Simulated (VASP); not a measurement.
# NbN in VASP: work function with LDA

Aim: the work function of NbN with LDA.

Everything below comes from runs of VASP 6.6.1. Logs are shortened: lines on timing, memory, paths and dates and some standing lists are left out, and cuts for length are marked.

### 1 The slab as given

The cell holds a slab with vacuum, 12 atoms: a = 3.080 Å, b = 3.080 Å, c = 24.889 Å, α = 90.00°, β = 90.00°, γ = 90.00°.

The cell was built by a generator and needn't be a form met in nature.

### 2 Work function, LDA

INCAR

```
PREC = Accurate
ENCUT = 520
EDIFF = 1E-7
ISMEAR = 1
SIGMA = 0.1
LREAL = False
LASPH = True
NELM = 80
ALGO = Normal
ISIF = 2
LWAVE = False
LCHARG = True
LDIPOL = True
IDIPOL = 3
DIPOL = 0.5 0.5 0.500
GGA = CA
LVHAR = True
LVACPOTAV = True
KPAR = 4
```

KPOINTS

```
Automatic mesh
0
Gamma
  13 13 1
```

POSCAR

```
NbN                                     
1.0
    3.0797753300      0.0000000000      0.0000000000
    0.0000000000      3.0797753300      0.0000000000
    0.0000000000      0.0000000000     24.8886500000
  Nb              N             
     6     6
Direct
     0.0000000000000000    0.0000000000000000    0.2857099423170498
     0.5000000000000000    0.5000000000000000    0.3643381003551205
     0.0000000000000000    0.0000000000000000    0.4601065389307067
     0.5000000000000000    0.5000000000000000    0.5398934610692933
     0.0000000000000000    0.0000000000000000    0.6356618996448795
     0.5000000000000000    0.5000000000000000    0.7142900576829506
     0.5000000000000000    0.5000000000000000    0.2732287907538353
     0.0000000000000000    0.0000000000000000    0.3696746433893533
     0.5000000000000000    0.5000000000000000    0.4522535685120582
     0.0000000000000000    0.0000000000000000    0.5477464314879417
     0.5000000000000000    0.5000000000000000    0.6303253566106466
     0.0000000000000000    0.0000000000000000    0.7267712092461649
```

Potentials or basis: VASP PAW LDA potentials, release 64 (Nb_sv, N).

The run is started by

```sh
$ cat potpaw_LDA.64/Nb_sv/POTCAR potpaw_LDA.64/N/POTCAR > POTCAR
$ mpirun -np 4 vasp_std > vasp.out
```

OUTCAR:

```text
PREC = Accurate
   ENCUT = 520
   EDIFF = 1E-7
   ISMEAR = 1
   LREAL = False
   LASPH = True
   NELM = 80
   ISIF = 2
   GGA = CA

 ion  position               nearest neighbor table
   1  0.000  0.000  0.286-   8 2.09   7 2.20   7 2.20   7 2.20   7 2.20   2 2.93   2 2.93   2 2.93
                             2 2.93
   2  0.500  0.500  0.364-   8 2.18   8 2.18   8 2.18   8 2.18   9 2.19   7 2.27   1 2.93   1 2.93
                             1 2.93   1 2.93
   3  0.000  0.000  0.460-  10 2.18   9 2.19   9 2.19   9 2.19   9 2.19   8 2.25   4 2.95   4 2.95
                             4 2.95   4 2.95
   4  0.500  0.500  0.540-   9 2.18  10 2.19  10 2.19  10 2.19  10 2.19  11 2.25   3 2.95   3 2.95
                             3 2.95   3 2.95
   5  0.000  0.000  0.636-  11 2.18  11 2.18  11 2.18  11 2.18  10 2.19  12 2.27   6 2.93   6 2.93
                             6 2.93   6 2.93
   6  0.500  0.500  0.714-  11 2.09  12 2.20  12 2.20  12 2.20  12 2.20   5 2.93   5 2.93   5 2.93
                             5 2.93
   7  0.500  0.500  0.273-   1 2.20   1 2.20   1 2.20   1 2.20   2 2.27
   8  0.000  0.000  0.370-   1 2.09   2 2.18   2 2.18   2 2.18   2 2.18   3 2.25
   9  0.500  0.500  0.452-   4 2.18   3 2.19   3 2.19   3 2.19   3 2.19   2 2.19
  10  0.000  0.000  0.548-   3 2.18   4 2.19   4 2.19   4 2.19   4 2.19   5 2.19
  11  0.500  0.500  0.630-   6 2.09   5 2.18   5 2.18   5 2.18   5 2.18   4 2.25
  12  0.000  0.000  0.727-   6 2.20   6 2.20   6 2.20   6 2.20   5 2.27

  LATTYP: Found a simple tetragonal cell.
 ALAT       =     3.0797753300
 C/A-ratio  =     8.0813200098

  Lattice vectors:

 A1 = (   3.0797753300,   0.0000000000,   0.0000000000)
 A2 = (   0.0000000000,   3.0797753300,   0.0000000000)
 A3 = (   0.0000000000,   0.0000000000,  24.8886500000)

Analysis of symmetry for initial positions (statically):
=====================================================================
 Subroutine PRICEL returns:
 Original cell was already a primitive cell.

 Routine SETGRP: Setting up the symmetry group for a
 simple tetragonal supercell.

 Subroutine GETGRP returns: Found 16 space group operations
 (whereof  8 operations were pure point group operations)
 out of a pool of 16 trial point group operations.

The static configuration has the point symmetry C_4v.
 The point group associated with its full space group is D_4h.

Analysis of symmetry for dynamics (positions and initial velocities):
=====================================================================
 Subroutine PRICEL returns:
 Original cell was already a primitive cell.

 Routine SETGRP: Setting up the symmetry group for a
 simple tetragonal supercell.

 Subroutine GETGRP returns: Found 16 space group operations
 (whereof  8 operations were pure point group operations)
[... 147 lines left out ...]
   LORBIT       =      0    0 simple, 1 ext, 2 COOP (PROOUT), +10 PAW based schemes
   GGA     = CA    functional components
   LHFCALC =     F    Hartree Fock is set to
   AEXX    =    0.0000 exact exchange contribution
   IVDW    =     0    specifies the selected vdW correction
   LEPSILON=     F    determine dielectric tensor
   LRPA    =     F    only Hartree local field effects (RPA)
 non-spin polarized calculation
 Methfessel and Paxton  Order N= 1 SIGMA  =   0.10
  energy-cutoff  :      520.00
  volume of cell :      236.07
 maximum number of plane-waves:      6398
 NGX is ok and might be reduce to    24
   NGX = 11   NGY = 11   NGZ = 93

 dipolmoment           0.000000      0.000000     -0.000000 electrons x Angstroem

 number of electron     107.9999978 magnetization

 dipolmoment           0.000000      0.000000      0.000000 electrons x Angstroem

 Free energy of the ion-electron system (eV)
  ---------------------------------------------------
  ext. energy  EPLUGINS =         0.00000000
  ---------------------------------------------------
  free energy    TOTEN  =      -135.53786227 eV

  energy without entropy =     -135.53099987  energy(sigma->0) =     -135.53557480

 E-fermi :   5.7250     XC(G=0):  -8.0220

 val. band max:        5.7243066535   @ k =   0.4615   0.0769   0.0000
 cond. band min:       5.7567085304   @ k =   0.1538   0.1538   0.0000
 fundamental gap:      0.0324018768
 Fermi energy:         5.7249510049

 k-point     1 :       0.0000    0.0000    0.0000
  band No.  band energies     occupation
      1     -50.2341      2.00000
      2     -50.1180      2.00000
      3     -50.1080      2.00000
      4     -50.0577      2.00000
      5     -49.9263      2.00000
      6     -49.9241      2.00000
[... 1597 lines left out ...]
     63       8.1909      0.00000
     64       8.3290      0.00000

 [... further k-points ...]

------------------------ aborting loop because EDIFF is reached ----------------------------------------

  FORCE on cell =-STRESS in cart. coord.  units (eV):
  Direction    XX          YY          ZZ          XY          YZ          ZX
  --------------------------------------------------------------------------------------
  -------------------------------------------------------------------------------------
  Total      -10.2691325    -10.2691325     -0.0989798      0.0000000     -0.0000000      0.0000000
  in kB      -69.6955302    -69.6955302     -0.6717656      0.0000000     -0.0000000      0.0000000
  external PRESSURE =     -46.6876087 kB  Pullay stress =       0.0000000 kB

 VOLUME and BASIS-vectors are now :
 -----------------------------------------------------------------------------
  energy-cutoff  :      520.00
  volume of cell :      236.07
      direct lattice vectors                 reciprocal lattice vectors
     3.079775330  0.000000000  0.000000000     0.324699010  0.000000000  0.000000000
     0.000000000  3.079775330  0.000000000     0.000000000  0.324699010  0.000000000
     0.000000000  0.000000000 24.888650000     0.000000000  0.000000000  0.040178957

 POSITION                                       TOTAL-FORCE (eV/Angst)
 -----------------------------------------------------------------------------------
      0.00000      0.00000      7.11093        -0.000000      0.000000     -0.001018
      1.53989      1.53989      9.06788         0.000000      0.000000     -0.004348
      0.00000      0.00000     11.45143         0.000000     -0.000000      0.000999
      1.53989      1.53989     13.43722         0.000000      0.000000     -0.000999
      0.00000      0.00000     15.82077         0.000000      0.000000      0.004348
      1.53989      1.53989     17.77772         0.000000      0.000000      0.001018
      1.53989      1.53989      6.80030         0.000000     -0.000000     -0.002387
      0.00000      0.00000      9.20070        -0.000000      0.000000      0.002616
      1.53989      1.53989     11.25598        -0.000000      0.000000      0.004214
      0.00000      0.00000     13.63267         0.000000      0.000000     -0.004214
      1.53989      1.53989     15.68795         0.000000      0.000000     -0.002616
      0.00000      0.00000     18.08835         0.000000      0.000000      0.002387
 -----------------------------------------------------------------------------------
    total drift:                                0.000000     -0.000000      0.000000

  FREE ENERGIE OF THE ION-ELECTRON SYSTEM (eV)
  ---------------------------------------------------
  free  energy   TOTEN  =      -135.5378622652 eV

  energy  without entropy=     -135.5309998743  energy(sigma->0) =     -135.53557480

 vacuum level on the upper side and lower side of the slab         9.187         9.187
```

Wall time 2 min (4 MPI ranks of Intel Xeon 6975P-C (Granite Rapids), shared host); peak memory 0.45 GiB.

Results:

```
Free energy                     : -135.5379 eV
Largest force                   : 0.004 eV/Å
Band gap on the k mesh          : none (metal or under the smearing width)
Work function of the upper face : 3.46 eV
Work function of the lower face : 3.46 eV
```

Forces in eV/Å, atoms in the order of the input:
```
Nb   0.000  0.000 -0.001
Nb   0.000  0.000 -0.004
Nb   0.000  0.000  0.001
Nb   0.000  0.000 -0.001
Nb   0.000  0.000  0.004
Nb   0.000  0.000  0.001
N    0.000  0.000 -0.002
N    0.000  0.000  0.003
N    0.000  0.000  0.004
N    0.000  0.000 -0.004
N    0.000  0.000 -0.003
N    0.000  0.000  0.002
```

Levels at points of the mesh, in eV from the Fermi level:
```csv
k point,band 52,band 53,band 54,band 55,band 56,band 57
"(0.00, 0.00, 0.00)",-2.86,-2.30,-1.98,-1.62,-1.62,-0.64
```
